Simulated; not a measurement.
**What a trial cell of Zn₃CdS₄ relaxes into**

The calculation used DFT PBE, scalar-relativistic, plane waves, PAW. Cutoff 420 eV, Gaussian smearing, Γ-centred meshes. Cell and atoms relax first on a coarse mesh, the cell is then made exact in the group found at 0.06 to 0.08 Å, and last on a converged mesh; the steps can't lower the symmetry of their start. No spin polarisation.

The guess for Zn₃CdS₄ was proposed by analogy with related compounds (P-4m2, No. 115). Its size is a guess.

```xyz
8
Lattice="3.8500 0.0000 0.0000 0.0000 3.8500 0.0000 0.0000 0.0000 10.9000" Properties=species:S:1:pos:R:3 pbc="T T T"
Zn    1.9250    1.9250    8.1750
Zn    0.0000    0.0000    5.4500
Zn    1.9250    1.9250    2.7250
Cd    0.0000    0.0000    0.0000
S     1.9250    0.0000    9.4285
S     0.0000    1.9250    6.8125
S     0.0000    1.9250    1.4715
S     1.9250    0.0000    4.0875
```

Formation energies are uncorrected and refer to the elements' standard structures at the same level.

Problem. Which structure results?

Solution. The symmetry stays P-4m2 (No. 115). The volume per atom grows by 6.5 %, from 20.2 to 21.5 Å³. The shortest distance goes from 2.30 Å (Zn–S) to 2.36 Å (Zn–S). Conventional cell: a = 3.917 Å, c = 11.216 Å. Around Zn on a site of symmetry 2mm lie 4 S at 2.36–2.37 Å; Zn on a site of symmetry -4m2 is surrounded by 4 S at 2.37 Å; Cd is surrounded by 4 S at 2.54 Å; around S on its first site lie 2 Zn at 2.36 Å and 2 Cd at 2.54 Å; S on its second site has 4 Zn at 2.37 Å.

Space group P-4m2 (No. 115). a = 3.917 Å, b = 3.917 Å, c = 11.216 Å, α = 90.00°, β = 90.00°, γ = 90.00°
| atom | site | symmetry | x | y | z |
| --- | --- | --- | --- | --- | --- |
| Zn | 2f | 2mm. | 0.5000 | 0.5000 | 0.7378 |
| Zn | 1d | -4m2 | 0.0000 | 0.0000 | 0.5000 |
| Cd | 1a | -4m2 | 0.0000 | 0.0000 | 0.0000 |
| S | 2g | 2mm. | 0.5000 | 0.0000 | 0.8559 |
| S | 2g | 2mm. | 0.0000 | 0.5000 | 0.6188 |

Problem. How does it come out in energy, and is it a metal?

Solution. The energy over the elements is −0.769 eV/atom. The gap on the 8×8×4 mesh of the 8-atom cell is 1.63 eV.

Whether it is stable depends on the other phases of the system, which aren't compared here.

The last run used Gaussian smearing of 0.02 eV. Kohn–Sham gaps at this level usually fall short of measured ones. The reference form of S is held partly by dispersion forces, which this level lacks. A later test with randomly moved atoms came back to the same energy, though modes that don't fit the test's cell weren't probed.

Timing: of two of the runs behind this (PBE cell relaxation; inputs of 8 atoms), the shorter took 12 s of wall time and the longer 2.2 min, on one thread of Intel Xeon Platinum 8259CL (Skylake/Cascade Lake). Launch command: `dft run input.yaml --threads 1 --pin off --max-ram 2560MiB --backend cpu --events-out ev --progress --plain --runs-dir out`. The hosts were shared, and the program was a development build.
